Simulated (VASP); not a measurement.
A run of VASP 6.6.1:

The input INCAR:

```
SYSTEM = Sr3Ti2O7
PREC = Accurate ; ENCUT = 520
EDIFF = 1E-6 ; ISMEAR = 0
SIGMA = 0.05 ; LREAL = .FALSE.
LASPH = .TRUE. ; NELM = 60
ALGO = Normal ; ISIF = 2
LWAVE = .FALSE. ; LCHARG = .TRUE.
LDIPOL = .TRUE. ; IDIPOL = 3
DIPOL = 0.5 0.5 0.500 ; GGA = PE
IVDW = 12 ; LVHAR = .TRUE.
LVACPOTAV = .TRUE. ; KPAR = 4
```

The input KPOINTS:

```
Automatic mesh
0
G
  9 9 1
  0 0 0
```

POSCAR

```
Sr3Ti2O7                                
1.0
    3.9129900000      0.0000000000      0.0000000000
    0.0000000000      3.9129900000      0.0000000000
    0.0000000000      0.0000000000     28.6056577100
  Sr              O               Ti            
     3     7     2
Direct
     0.0000000000000000    0.0000000000000000    0.3692495545715945
     1.0000000000000000    0.0000000000000000    0.5000000000000000
     1.0000000000000000    0.0000000000000000    0.6307504454284059
     0.5000000000000000    0.5000000000000000    0.3620515846203429
     0.0000000000000000    0.5000000000000000    0.4310373410918024
     0.5000000000000000    0.0000000000000000    0.4310373410918024
     0.5000000000000000    0.5000000000000000    0.5000000000000000
     0.0000000000000000    0.5000000000000000    0.5689626589081976
     0.5000000000000000    0.0000000000000000    0.5689626589081976
     0.5000000000000000    0.5000000000000000    0.6379484153796572
     0.5000000000000000    0.5000000000000000    0.4297069595127433
     0.5000000000000000    0.5000000000000000    0.5702930404872568
```

Potentials or basis: VASP PAW PBE potentials, release 64 (Sr_sv, O, Ti_sv).

Command:

```console
$ cat potpaw_PBE.64/Sr_sv/POTCAR potpaw_PBE.64/O/POTCAR potpaw_PBE.64/Ti_sv/POTCAR > POTCAR
$ mpirun -np 4 vasp_std > vasp.out
```

Hardware: 4 MPI ranks on Intel(R) Xeon(R) Platinum 8559C (Emerald Rapids), with other jobs on the host.

Problem. How long does it take, and how much memory?

Solution. It took 3.3 min on 4 MPI ranks on Intel(R) Xeon(R) Platinum 8559C (Emerald Rapids) (shared host), peak memory 0.63 GiB a rank. Counts: scf iterations 29, k points 15.
